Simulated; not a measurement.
```
Al Li O
1.0
     1.32342    0.76408    4.47442
    -1.32342    0.76408    4.47442
     0.00000   -1.52815    4.47442
Al Li O
1 1 2
Direct
  0.00000 0.00000 0.00000
  0.50000 0.50000 0.50000
  0.25000 0.25000 0.25000
  0.75000 0.75000 0.75000
```

PBE, hard PAW set made for 700 eV, wave cutoff 700 eV, 4×4×4 mesh, fixed fractional positions. The pressure is 34.1 GPa and the gap on the mesh 7.51 eV.

(1) The cell is scaled evenly to 1.128 times its volume. What pressure and gap follow, and what mean bulk modulus do the two pressures imply?

Results:

(1) 3.8 GPa, gap 6.01 eV; B = −ΔP/Δln V ≈ 252 GPa over this range.

The cell is a model at fixed atoms and needn't be the relaxed known crystal. The mesh is coarse, so these values aren't converged. With atoms and shape clamped, B can be far stiffer than that of a relaxed cell.
